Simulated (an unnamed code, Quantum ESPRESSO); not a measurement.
# Mode couplings of SrCa in the L10 ordering in a second program, part 4 of 5

Each step names its level of theory.

So far, highest frequency, solved or plainly interpolated (cm⁻¹): step 4 (second program, linear response: Gaussian smearing of 0.2 eV) 137. The relaxed cell has a = 4.132, c = 5.657 Å (conventional setting).

The structure was built from a prototype and need not be the compound's stable phase.

### 6. Phonons and couplings with ph.x: Gaussian smearing of 0.2 eV

Level of this step: DFT PBE, scalar-relativistic, plane waves, GBRV ultrasoft pseudopotentials (Quantum ESPRESSO).

ph.x gives each mode's frequency and linewidth; λ of a mode follows from Gaussian double-delta sums over the k mesh, here at four widths.

ph.in reads:

```
phonons and couplings
&inputph
   prefix = 'x'
   outdir = './tmp'
   tr2_ph = 1.0d-15
   fildyn = 'x.dyn'
   fildvscf = 'dvscf'
   ldisp = .true.
   nq1 = 2
   nq2 = 2
   nq3 = 2
   electron_phonon = 'simple'
   el_ph_ngauss = 0
   el_ph_sigma = 0.00734986
   el_ph_nsigma = 4
   alpha_mix(1) = 0.5
   amass(1) = 40.078
   amass(2) = 87.62
/
```

The run is started by

```console
OMP_NUM_THREADS=1 mpirun -n 4 ph.x -nk 4 -in ph.in > ph.x.log
```

Log:

```text
[banner, memory and clock lines left out]
Program PHONON v.7.5

     ./tmp/x.save/

     IMPORTANT: XC functional enforced from input :
     Exchange-correlation= PBE
                           (   1   4   3   4   0   0   0)
     Any further DFT definition will be discarded
     Please, verify this is what you really want

     G-vector sticks info

     Check: negative core charge=   -0.000003

     negative rho (up, down):  6.545E-02 0.000E+00
     Reading collected, re-writing distributed wavefunctions in ./tmp/

     Dynamical matrices for ( 2, 2, 2)  uniform grid of q-points
     (   6 q-points):
       N         xq(1)         xq(2)         xq(3)
       1   0.000000000   0.000000000   0.000000000
       2   0.000000000   0.000000000  -0.365262275
       3   0.000000000  -0.500000000   0.000000000
       4   0.000000000  -0.500000000  -0.365262275
       5  -0.500000000  -0.500000000   0.000000000
       6  -0.500000000  -0.500000000  -0.365262275

     Number and degeneracy of irreps per q-point
       N         xq(1)         xq(2)         xq(3)   N irreps
       1   0.000000000   0.000000000   0.000000000       4
        1   1   2   2
       2   0.000000000   0.000000000  -0.365262275       4
        1   2   1   2
       3   0.000000000  -0.500000000   0.000000000       6
     No degeneracy
       4   0.000000000  -0.500000000  -0.365262275       6
     No degeneracy
       5  -0.500000000  -0.500000000   0.000000000       4
        1   1   2   2
       6  -0.500000000  -0.500000000  -0.365262275       4
        1   2   1   2

     Saving dvscf to file. Distribute only q points, not irreducible representations.

     Calculation of q =    0.0000000   0.0000000   0.0000000

     phonons and couplings

     bravais-lattice index     =            6
     lattice parameter (alat)  =       7.8091  a.u.
     unit-cell volume          =     651.8853 (a.u.)^3
     number of atoms/cell      =            2
     number of atomic types    =            2
     kinetic-energy cut-off    =      30.0000  Ry
     charge density cut-off    =     240.0000  Ry
     convergence threshold     =      1.0E-15
     beta                      =       0.5000
     number of iterations used =            4
     Exchange-correlation= PBE
                           (   1   4   3   4   0   0   0)

     celldm(1)=    7.80912  celldm(2)=    0.00000  celldm(3)=    1.36888
     celldm(4)=    0.00000  celldm(5)=    0.00000  celldm(6)=    0.00000

     crystal axes: (cart. coord. in units of alat)
               a(1) = (  1.0000  0.0000  0.0000 )
               a(2) = (  0.0000  1.0000  0.0000 )
               a(3) = (  0.0000  0.0000  1.3689 )

     reciprocal axes: (cart. coord. in units 2 pi/alat)
               b(1) = (  1.0000  0.0000  0.0000 )
               b(2) = (  0.0000  1.0000  0.0000 )
               b(3) = (  0.0000  0.0000  0.7305 )

     Atoms inside the unit cell:

     Cartesian axes

     site n.  atom      mass           positions (alat units)
        1  Ca     40.0780   tau(    1) = (    0.00000    0.00000    0.00000  )
        2  Sr     87.6200   tau(    2) = (    0.50000    0.50000    0.68444  )

     Computing dynamical matrix for
                    q = (   0.0000000   0.0000000   0.0000000 )

     17 Sym.Ops. (with q -> -q+G )

     G cutoff =  370.7281  (  41005 G-vectors)     FFT grid: ( 40, 40, 54)
     G cutoff =  185.3641  (  14437 G-vectors)  smooth grid: ( 27, 27, 40)

     number of k points=    30  Gaussian smearing, width (Ry)=  0.0147

     PseudoPot. # 1 for Ca read from file:
     ./pseudo/Ca.upf
     Pseudo is Ultrasoft + core correction, Zval = 10.0
     Using radial grid of  845 points,  6 beta functions with:
                l(1) =   0
                l(2) =   0
                l(3) =   1
                l(4) =   1
                l(5) =   2
                l(6) =   2
     Q(r) pseudized with  8 coefficients,  rinner =    1.500   1.500   1.500
                                                       1.500   1.500

     PseudoPot. # 2 for Sr read from file:
     ./pseudo/Sr.upf
     Pseudo is Ultrasoft + core correction, Zval = 10.0
     Using radial grid of  883 points,  6 beta functions with:
                l(1) =   0
                l(2) =   0
                l(3) =   1
                l(4) =   1
                l(5) =   2
                l(6) =   2
     Q(r) pseudized with  6 coefficients,  rinner =    1.400   1.400   1.400
                                                       1.400   1.400

     Mode symmetry, D_4h(4/mmm) point group:

     Atomic displacements:
     There are    4 irreducible representations

     Representation     1      1 modes -  To be done

     Representation     2      1 modes -  To be done

     Representation     3      2 modes -  To be done

     Representation     4      2 modes -  To be done

     Alpha used in Ewald sum =   2.3000

     negative rho (up, down):  6.545E-02 0.000E+00

     Representation #   1 mode #   1

     Self-consistent Calculation

     Pert. #  1: Fermi energy shift (Ry) =     0.0000E+00     0.0000E+00

      thresh= 1.000E-02 alpha_mix =  0.500 |ddv_scf|^2 =  2.027E-05

     Pert. #  1: Fermi energy shift (Ry) =     0.0000E+00     0.0000E+00

      thresh= 4.502E-04 alpha_mix =  0.500 |ddv_scf|^2 =  8.604E-06

     Pert. #  1: Fermi energy shift (Ry) =     0.0000E+00     0.0000E+00

      thresh= 2.933E-04 alpha_mix =  0.500 |ddv_scf|^2 =  8.483E-09

     Pert. #  1: Fermi energy shift (Ry) =     0.0000E+00     0.0000E+00

      thresh= 9.210E-06 alpha_mix =  0.500 |ddv_scf|^2 =  1.147E-09

     Pert. #  1: Fermi energy shift (Ry) =     0.0000E+00     0.0000E+00

      thresh= 3.387E-06 alpha_mix =  0.500 |ddv_scf|^2 =  2.000E-11

     Pert. #  1: Fermi energy shift (Ry) =     0.0000E+00     0.0000E+00

      thresh= 4.472E-07 alpha_mix =  0.500 |ddv_scf|^2 =  1.036E-12

     Pert. #  1: Fermi energy shift (Ry) =     0.0000E+00     0.0000E+00

      thresh= 1.018E-07 alpha_mix =  0.500 |ddv_scf|^2 =  1.161E-13

     Pert. #  1: Fermi energy shift (Ry) =     0.0000E+00     0.0000E+00

      thresh= 3.408E-08 alpha_mix =  0.500 |ddv_scf|^2 =  1.623E-15

     Pert. #  1: Fermi energy shift (Ry) =     0.0000E+00     0.0000E+00

      thresh= 4.028E-09 alpha_mix =  0.500 |ddv_scf|^2 =  1.490E-16

     End of self-consistent calculation

     Convergence has been achieved

     Representation #   2 mode #   2

     Self-consistent Calculation

     Pert. #  1: Fermi energy shift (Ry) =     0.0000E+00     0.0000E+00

      thresh= 1.000E-02 alpha_mix =  0.500 |ddv_scf|^2 =  1.411E-05

     Pert. #  1: Fermi energy shift (Ry) =     0.0000E+00     0.0000E+00

      thresh= 3.756E-04 alpha_mix =  0.500 |ddv_scf|^2 =  5.463E-06
[...]
k = 0.3333-0.5000-0.3653 (  1816 PWs)   bands (ev):

[...]
k =-0.1667-1.0000-0.7305 (  1807 PWs)   bands (ev):

[...]
8.6534   9.1182   9.4462   9.7551

          k =-0.5000-0.5000 0.0000 (  1820 PWs)   bands (ev):

[...]
9.7251   9.7369   9.7369  10.7791

          k =-1.0000-1.0000-0.3653 (  1786 PWs)   bands (ev):

[...]
8.2970   8.2970   8.3898   9.8088

          k =-0.5000-0.5000 0.1826 (  1812 PWs)   bands (ev):

   -37.1696 -31.2220 -18.1628 -18.1628 -18.1496 -13.2962 -13.2962 -13.2060
     4.6285   5.0242   5.5492   5.5492   5.9932   5.9932   8.1136   8.8651
     8.9431   9.4172   9.9648   9.9648

          k =-1.0000-1.0000-0.1826 (  1819 PWs)   bands (ev):

   -37.1736 -31.2366 -18.1576 -18.1272 -18.1272 -13.2371 -13.1675 -13.1675
     1.6560   3.9363   5.7362   6.5582   7.1118   7.4615   7.4615   8.3333
     8.3596   8.9172   8.9172   9.9018

          k =-0.5000-0.5000-0.3653 (  1816 PWs)   bands (ev):

   -37.1696 -31.2220 -18.1627 -18.1627 -18.1500 -13.2965 -13.2965 -13.2083
     5.0325   5.4798   5.4958   5.4958   5.9649   5.9649   7.1822   8.0423
     8.8665   9.3533  10.2101  10.2101

          k =-1.0000-1.0000-0.7305 (  1835 PWs)   bands (ev):

   -37.1736 -31.2366 -18.1575 -18.1272 -18.1272 -13.2333 -13.1675 -13.1675
     1.2971   4.6248   5.5231   6.3334   7.3376   7.3376   7.5375   8.2823
     8.6631   9.9013   9.9013   9.9900

     the Fermi energy is     5.0918 ev

     Writing config to output data dir ./tmp/_ph0/x.q_6/x.save/ :
     XML data file

     phonons and couplings

     bravais-lattice index     =            6
     lattice parameter (alat)  =       7.8091  a.u.
     unit-cell volume          =     651.8853 (a.u.)^3
     number of atoms/cell      =            2
     number of atomic types    =            2
     kinetic-energy cut-off    =      30.0000  Ry
     charge density cut-off    =     240.0000  Ry
     convergence threshold     =      1.0E-15
     beta                      =       0.5000
     number of iterations used =            4
     Exchange-correlation= PBE
                           (   1   4   3   4   0   0   0)

     celldm(1)=    7.80912  celldm(2)=    0.00000  celldm(3)=    1.36888
     celldm(4)=    0.00000  celldm(5)=    0.00000  celldm(6)=    0.00000

     crystal axes: (cart. coord. in units of alat)
               a(1) = (  1.0000  0.0000  0.0000 )
               a(2) = (  0.0000  1.0000  0.0000 )
               a(3) = (  0.0000  0.0000  1.3689 )

     reciprocal axes: (cart. coord. in units 2 pi/alat)
               b(1) = (  1.0000  0.0000  0.0000 )
               b(2) = (  0.0000  1.0000  0.0000 )
               b(3) = (  0.0000  0.0000  0.7305 )

     Atoms inside the unit cell:

     Cartesian axes

     site n.  atom      mass           positions (alat units)
        1  Ca     40.0780   tau(    1) = (    0.00000    0.00000    0.00000  )
        2  Sr     87.6200   tau(    2) = (    0.50000    0.50000    0.68444  )

     Computing dynamical matrix for
                    q = (  -0.5000000  -0.5000000  -0.3652623 )

     17 Sym.Ops. (with q -> -q+G )

     G cutoff =  370.7281  (  41005 G-vectors)     FFT grid: ( 40, 40, 54)
     G cutoff =  185.3641  (  14437 G-vectors)  smooth grid: ( 27, 27, 40)

     number of k points=    60  Gaussian smearing, width (Ry)=  0.0147

     PseudoPot. # 1 for Ca read from file:
     ./pseudo/Ca.upf
     Pseudo is Ultrasoft + core correction, Zval = 10.0
     Using radial grid of  845 points,  6 beta functions with:
[...]
l(5) =   2
                l(6) =   2
     Q(r) pseudized with  8 coefficients,  rinner =    1.500   1.500   1.500
                                                       1.500   1.500

     PseudoPot. # 2 for Sr read from file:
     ./pseudo/Sr.upf
     Pseudo is Ultrasoft + core correction, Zval = 10.0
     Using radial grid of  883 points,  6 beta functions with:
                l(1) =   0
                l(2) =   0
                l(3) =   1
                l(4) =   1
                l(5) =   2
                l(6) =   2
     Q(r) pseudized with  6 coefficients,  rinner =    1.400   1.400   1.400
                                                       1.400   1.400

     Mode symmetry, D_4h(4/mmm) point group:

     Atomic displacements:
     There are    4 irreducible representations

     Representation     1      1 modes -  To be done

     Representation     2      2 modes -  To be done

     Representation     3      1 modes -  To be done

     Representation     4      2 modes -  To be done

     Alpha used in Ewald sum =   2.3000

     negative rho (up, down):  6.545E-02 0.000E+00

     Representation #   1 mode #   1

     Self-consistent Calculation

[...]
End of self-consistent calculation

     Convergence has been achieved

     Representation #   2 modes #   2   3

     Self-consistent Calculation

[...]
End of self-consistent calculation

     Convergence has been achieved

     Representation #   3 mode #   4

     Self-consistent Calculation

[...]
End of self-consistent calculation

     Convergence has been achieved

     Representation #   4 modes #   5   6

     Self-consistent Calculation

      thresh= 1.000E-02 alpha_mix =  0.500 |ddv_scf|^2 =  4.618E-06

      thresh= 2.149E-04 alpha_mix =  0.500 |ddv_scf|^2 =  1.059E-06

      thresh= 1.029E-04 alpha_mix =  0.500 |ddv_scf|^2 =  2.478E-09

      thresh= 4.978E-06 alpha_mix =  0.500 |ddv_scf|^2 =  1.512E-10

      thresh= 1.229E-06 alpha_mix =  0.500 |ddv_scf|^2 =  1.347E-12

      thresh= 1.161E-07 alpha_mix =  0.500 |ddv_scf|^2 =  1.346E-13

      thresh= 3.669E-08 alpha_mix =  0.500 |ddv_scf|^2 =  2.180E-15

      thresh= 4.669E-09 alpha_mix =  0.500 |ddv_scf|^2 =  5.179E-17

     End of self-consistent calculation

     Convergence has been achieved

     Number of q in the star =    1
     List of q in the star:
          1  -0.500000000  -0.500000000  -0.365262275

     Diagonalizing the dynamical matrix

     q = (   -0.500000000  -0.500000000  -0.365262275 )

 **************************************************************************
     freq (    1) =       2.038187 [THz] =      67.986587 [cm-1]
     freq (    2) =       3.079521 [THz] =     102.721763 [cm-1]
     freq (    3) =       3.079521 [THz] =     102.721763 [cm-1]
     freq (    4) =       3.204386 [THz] =     106.886803 [cm-1]
     freq (    5) =       3.592053 [THz] =     119.817998 [cm-1]
     freq (    6) =       3.592053 [THz] =     119.817998 [cm-1]
 **************************************************************************

     Mode symmetry, D_4h(4/mmm) point group:

     freq (   1-   1) =         68.0  [cm-1]   --> B_2g X_3  M_3
     freq (   2-   3) =        102.7  [cm-1]   --> E_g  X_5  M_5
     freq (   4-   4) =        106.9  [cm-1]   --> A_2u X_4' M_4'
     freq (   5-   6) =        119.8  [cm-1]   --> E_u  X_5' M_5'

     Gaussian Broadening:   0.007 Ry, ngauss=   0
     DOS = 22.729251 states/spin/Ry/Unit Cell at Ef=  5.092599 eV
     double delta at Ef =122.751007
[...]
Gaussian Broadening:   0.015 Ry, ngauss=   0
     DOS = 19.049330 states/spin/Ry/Unit Cell at Ef=  5.091794 eV
     double delta at Ef =541.508171
[...]
Gaussian Broadening:   0.022 Ry, ngauss=   0
     DOS = 17.767170 states/spin/Ry/Unit Cell at Ef=  5.089980 eV
     double delta at Ef =628.205232
[...]
lambda(    5)=  0.0211   gamma=    4.63 GHz
     lambda(    6)=  0.0211   gamma=    4.63 GHz

     Gaussian Broadening:   0.029 Ry, ngauss=   0
     DOS = 17.562389 states/spin/Ry/Unit Cell at Ef=  5.078929 eV
     double delta at Ef =614.388929
     lambda(    1)=  0.0175   gamma=    1.22 GHz
     lambda(    2)=  0.0048   gamma=    0.76 GHz
     lambda(    3)=  0.0048   gamma=    0.76 GHz
     lambda(    4)=  0.0274   gamma=    4.72 GHz
     lambda(    5)=  0.0207   gamma=    4.47 GHz
     lambda(    6)=  0.0207   gamma=    4.47 GHz
```

Numbers from this step:

| Property | Result |
| --- | --- |
| highest frequency, solved or plainly interpolated | 136.4 cm⁻¹ |
| omega log against width | 10.46, 10.39, 9.684, 9.172 meV, at widths 0.1 to 0.4 eV |

As ph.x prints them, no sum rule imposed; at the zone centre the sum is no linewidth. Double-delta sums:

```tsv
q1	q2	q3	star	mode	omega (meV)	lambda_q, sigma 0.1 eV	lambda_q, sigma 0.2 eV	lambda_q, sigma 0.3 eV	lambda_q, sigma 0.4 eV	half width at sigma 0.2 (meV)
0	0	0	1	1	0.1181	0	0	0	0	8.27e-5
0	0	0	1	2	0.4262	0	0	0	0	3.31e-4
0	0	0	1	3	0.4262	0	0	0	0	3.31e-4
0	0	0	1	4	13.37	1.00e-4	0.0012	0.0024	0.0031	9.93e-4
0	0	0	1	5	13.37	1.00e-4	0.0012	0.0024	0.0031	9.93e-4
0	0	0	1	6	16.91	0.0013	0.0104	0.0116	0.011	0.01311
0	0	0.5	1	1	7.406	0	0.0039	0.01	0.017	9.51e-4
0	0	0.5	1	2	7.406	0	0.0039	0.01	0.017	9.51e-4
0	0	0.5	1	3	8.563	0.0822	0.0607	0.0522	0.0491	0.01956
0	0	0.5	1	4	11.1	0	8.00e-4	0.0028	0.0059	4.14e-4
0	0	0.5	1	5	11.1	0	8.00e-4	0.0028	0.0059	4.14e-4
0	0	0.5	1	6	12.78	0.0881	0.0537	0.0351	0.0284	0.03854
0	0.5	0	2	1	6.059	0.0514	0.0729	0.0674	0.0601	0.01179
0	0.5	0	2	2	9.652	2.00e-4	0.0017	0.0032	0.0059	7.03e-4
0	0.5	0	2	3	9.894	0.0116	0.0146	0.0144	0.0145	0.006286
0	0.5	0	2	4	11.67	0.0669	0.0501	0.0354	0.029	0.02998
0	0.5	0	2	5	13.47	0.0625	0.055	0.0441	0.0387	0.04396
0	0.5	0	2	6	14.54	9.00e-4	0.0034	0.005	0.0086	0.003184
0	0.5	0.5	2	1	4.798	0.0153	0.017	0.0459	0.0769	0.001737
0	0.5	0.5	2	2	6.428	3.00e-4	0.0034	0.0153	0.0292	6.20e-4
0	0.5	0.5	2	3	8.168	0.0025	0.0039	0.0098	0.0176	0.001158
0	0.5	0.5	2	4	10.25	0	0.002	0.0071	0.0114	9.10e-4
0	0.5	0.5	2	5	15.17	0.0074	0.0166	0.028	0.0352	0.01683
0	0.5	0.5	2	6	15.34	0.0157	0.0215	0.0206	0.0215	0.02229
0.5	0.5	0	1	1	9.665	1.00e-4	0.0052	0.0084	0.0104	0.002151
0.5	0.5	0	1	2	11.09	1.00e-4	0.0013	0.0037	0.0066	7.03e-4
0.5	0.5	0	1	3	11.09	1.00e-4	0.0013	0.0037	0.0066	7.03e-4
0.5	0.5	0	1	4	15.69	0	4.00e-4	9.00e-4	0.0014	4.55e-4
0.5	0.5	0	1	5	16.02	0.015	0.0269	0.0238	0.0208	0.03036
0.5	0.5	0	1	6	16.02	0.015	0.0269	0.0238	0.0208	0.03036
0.5	0.5	0.5	1	1	8.429	0.0019	0.0105	0.0159	0.0175	0.003267
0.5	0.5	0.5	1	2	12.74	5.00e-4	0.0021	0.0032	0.0048	0.001447
0.5	0.5	0.5	1	3	12.74	5.00e-4	0.0021	0.0032	0.0048	0.001447
0.5	0.5	0.5	1	4	13.25	0.005	0.031	0.0317	0.0274	0.02399
0.5	0.5	0.5	1	5	14.86	0.005	0.0187	0.0211	0.0207	0.01811
0.5	0.5	0.5	1	6	14.86	0.005	0.0187	0.0211	0.0207	0.01811
```

Mean over the q mesh without its centre; few wavevectors enter, so none of the widths can be taken as converged. Coupling constant λ, lambda against Gaussian width:

```tsv
Gaussian width (eV)	coupling constant λ, lambda
0.100	0.0983
0.200	0.113
0.300	0.124
0.400	0.140
```

λ runs from 0.0983 at 0.1 eV to 0.140 at 0.4 eV.

[end of part 4 of 5]

[Logs are printed without paths, hosts, clocks, repeated set-up lines and the standing remarks that a program may print on its own settings, such as how far it seeks lower states.]

[Hosts, paths, dates, database ids (printed as entryN), source tags and the programs' standing remarks are cut or masked in the printed files.]
